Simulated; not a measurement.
**Be started on a Si site in α-quartz SiO2, 72 atoms, charge +1**

All numbers come from an electronic-structure code (PAW, plane waves, no spin–orbit coupling) at the single k point (¼, ¼, ¼) without its symmetry partners. The atoms were relaxed with PBEsol in a fixed cell; other functionals are single points on those atoms unless said otherwise. The valence top and gap of the host come from its small cell on a dense mesh, with the band extrema sought between the mesh points, lined up by the mean potential, PBEsol gap 5.72 eV, HSE06 gap 7.67 eV. The charge correction uses an assumed dielectric constant of 4.5.

Cell: a = 9.902 Å, b = 9.902 Å, c = 10.886 Å, α = 90.00°, β = 90.00°, γ = 120.00°.

Nearest atoms after relaxation, from the placed atom (for vacancies from the middle of the vacant sites): O at 1.58 Å, O at 1.58 Å, O at 1.59 Å, O at 1.59 Å, Si at 3.07 Å, Si at 3.08 Å, Si at 3.11 Å, Si at 3.14 Å.

Chemical potentials μ are those of reference phases of the elements at zero temperature by the same functional (the usual solids, diamond for C, grey Sn, and the molecules H2, N2, O2, F2, Cl2, Br2 and S8).

```tsv
functional	E(defect) − E(host) − Σ nμ + q·E_VBM (eV)	monopole (eV)	alignment (eV)	formation energy at E_F = VBM (eV)	moment (μB)	wall time, shared host
PBEsol	6.41	0.47	-0.26	6.62	1.0 (absolute 2.7)	17 s on NVIDIA GB300 (relaxation)
HSE06	6.63	0.47	-0.16	6.94	1.0 (absolute 3.2)	67 s on NVIDIA GB300
```

HSE06 one-electron levels near the gap (the ten most localised at most), from the host's valence top, not corrected for the charge's images:

```csv
level (eV),spin,filling,atoms sharing it,element of the atom with most weight
-0.17,up,1.00,29.2,spread
-0.01,down,1.00,28.4,spread
0.03,down,1.00,27.6,spread
0.03,up,1.00,28.6,spread
0.07,up,1.00,24.8,spread
0.07,down,1.00,26.6,spread
0.13,down,1.00,13.8,O
1.13,down,0.00,2.7,O
1.25,up,0.00,1.9,O
1.64,down,0.00,2.9,O
```

The charge may sit partly in a band of the host, at the cell's one k point and not at the band edge; then the formation energy is too high and the charge correction doesn't apply as it stands.

PBEsol tends to spread a hole over several anions where a hybrid would trap it on one, and single points on PBEsol atoms lack that distortion.

All elements are taken at their own reference at once; growth conditions shift these energies, within the limits that competing phases set.

One k point and a cell of this size can leave errors of several tenths of an eV in such numbers.

Beryllium brings two fewer valence electrons than the silicon it replaces, so the positive charge state has three holes. HSE06 shows them as three empty levels low in the gap, one spin-up and two spin-down, each confined to a few atoms with most weight on oxygen. These are O 2p states, probably lone pairs next to the impurity, raised because Be²⁺ attracts their electrons less strongly than Si⁴⁺ would. Beryllium itself most likely remains divalent, and the extra positive charge reflects oxidised oxygen rather than a higher oxidation state of the metal.

The absolute moment well above the net 1.0 μB points to spin density of opposite sign in different regions, which suggests antiparallel oxygen holes rather than one unpaired electron beside a closed shell. The four Be–O distances are somewhat shorter than is usual for tetrahedral beryllium, possibly because emptying O 2p states weakens the repulsion between neighbouring oxygens. Whether the parallel arrangement of all three hole spins lies lower in energy remains open.
